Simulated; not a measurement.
Trial structure of Be₂TeSe₂, not yet relaxed:

```cif
data_structure
_symmetry_space_group_name_H-M 'P6/mmm'
_symmetry_Int_Tables_number 191
_cell_length_a 3.8766
_cell_length_b 3.8766
_cell_length_c 8.0379
_cell_angle_alpha 90.000
_cell_angle_beta 90.000
_cell_angle_gamma 120.000
_cell_volume 104.61
loop_
_atom_site_label
_atom_site_type_symbol
_atom_site_symmetry_multiplicity
_atom_site_Wyckoff_symbol
_atom_site_fract_x
_atom_site_fract_y
_atom_site_fract_z
_atom_site_occupancy
Be1 Be 2 c 0.33333 0.66667 0.00000 1
Te1 Te 1 a 0.00000 0.00000 0.00000 1
Se1 Se 2 e 0.00000 0.00000 0.36227 1
```

Computed with DFT PBE, scalar-relativistic, plane waves, PAW. Plane waves to 420 eV, a k mesh through Γ of 6×6×2 on the computed 5-atom cell and Gaussian smearing (0.10 eV); no spin polarisation.

The zero of energy is the elements' standard structures at the same level; no fitted shifts are applied.

Question: How far from equilibrium is it?

Answer: The pressure is 14.0 GPa (the mean over three directions, positive in compression), the largest force is 0.28 eV/Å, and the energy is +1.08 eV/atom against the elements. The shortest distance is 2.21 Å.

Question: How much does it gain on relaxing, and where does it end?

Answer: Relaxing gains about 0.32 eV/atom (the start's value is from the coarse mesh, so the gain is rough) in 9 ionic steps and ends at +0.75 eV/atom on the finer mesh. The symmetry stays P6/mmm (No. 191). The volume per atom grows by 43.2 %, from 20.9 to 30.0 Å³. The shortest distance stays 2.21 Å (Se–Se). Conventional cell: a = 4.332 Å, c = 9.216 Å. Be has 3 Be at 2.50 Å and 3 Te at 2.50 Å; Te has 6 Be at 2.50 Å; Se has 1 Se at 2.21 Å.

The last run used a 12×12×4 mesh (in the run's order of axes) for its 5-atom cell and Gaussian smearing of 0.10 eV. Weakly bound directions are ill-defined at this level, which has no dispersion term. Spin–orbit coupling, which can matter for Te, is left out. The reference forms of Se and Te are held partly by dispersion forces, which this level lacks. The relaxation can't lower the symmetry of the start. Symmetry constrained the relaxation, so the result can be a saddle point. Another cell of Be2TeSe2 relaxed alike, in P-3m1, lies 1.16 eV/atom lower, so this cell isn't the stable form at this level.

Wall time of the runs with 5 atoms in the input, where recorded: PBE single point, 1.7 s; PBE cell relaxation (3 runs), 14 to 72 s each. They ran on one thread of Intel Xeon 6975P-C (Granite Rapids). Launch command: `dft run input.yaml --threads 1 --pin off --max-ram 2560MiB --backend cpu --events-out ev --progress --plain --runs-dir out`. This isn't a like-for-like benchmark. The hosts were shared, so the times are rough. The program was a development build.
